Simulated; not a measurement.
Computed with an electronic-structure code, DFT PBE, scalar-relativistic, plane waves, PAW. All cells share a 420 eV cutoff and Γ-centred k meshes spaced at most about 0.3 Å⁻¹ (about 0.25 or finer for metals, 2π included). Spin is collinear.

All energies are static (0 K, no zero-point motion).

Compare these two cells of NaEuC4, each relaxed at this level.

1. (parallel moments up to 6.5 μB) Space group P6/mmm (No. 191), hexagonal, a = 2.695 Å, c = 10.714 Å. Na has 6 Na at 2.70 Å; Eu has 6 Eu at 2.70 Å and 12 C at 2.77 Å; C is surrounded by 3 C at 1.56 Å, 6 C at 2.70 Å and 3 Eu at 2.77 Å.

2. (parallel moments up to 6.7 μB) Space group I4/mmm (No. 139), tetragonal, a = 5.812 Å, c = 9.989 Å. Around Na lie 4 C at 2.28 Å; around Eu lie 8 C at 2.97 Å; C is surrounded by 1 C at 1.26 Å, 1 Na at 2.28 Å and 2 Eu at 2.97 Å.

Task: Which form is favoured at zero pressure, and by what margin per atom?

Result: Cell 1 is lower, by 268 meV/atom. Cell 1 has space group P6/mmm (No. 191), 11.2 Å³/atom and no gap on its mesh; cell 2 has space group I4/mmm (No. 139), 28.1 Å³/atom and no gap. Counting C atoms around Eu and Na (those within 1.25 times the shortest such distance or 1.15 times the sum of covalent radii; the shortest distance is added where it is long for a bond), cell 1 has Na 12 from 3.4 Å, Eu 12 and cell 2 has Na 4, Eu 8. Cell 1 holds C–C nets (shortest 1.56 Å); cell 2 holds C–C pairs (shortest 1.26 Å). Even the lower one lies +0.70 eV/atom against the reference forms of the elements (uncorrected), so neither is stable at this level. Both come from invented guesses. The lowest form computed isn't among them: it has space group P4/mmm (No. 123), 16.5 Å³/atom and lies 172 meV/atom below the best shown.

No dispersion correction is applied, so the spacing and binding between layers, chains or molecules are poorly described (P6/mmm, I4/mmm), and this can change margins and order among such cells. The 4f shell of Eu is treated without a Hubbard U, which places its levels poorly. Another magnetic order may lie lower. Cells relaxed within their symmetry can be saddle points. Some types were kept out of the candidates beforehand, so the set may lack a known form.
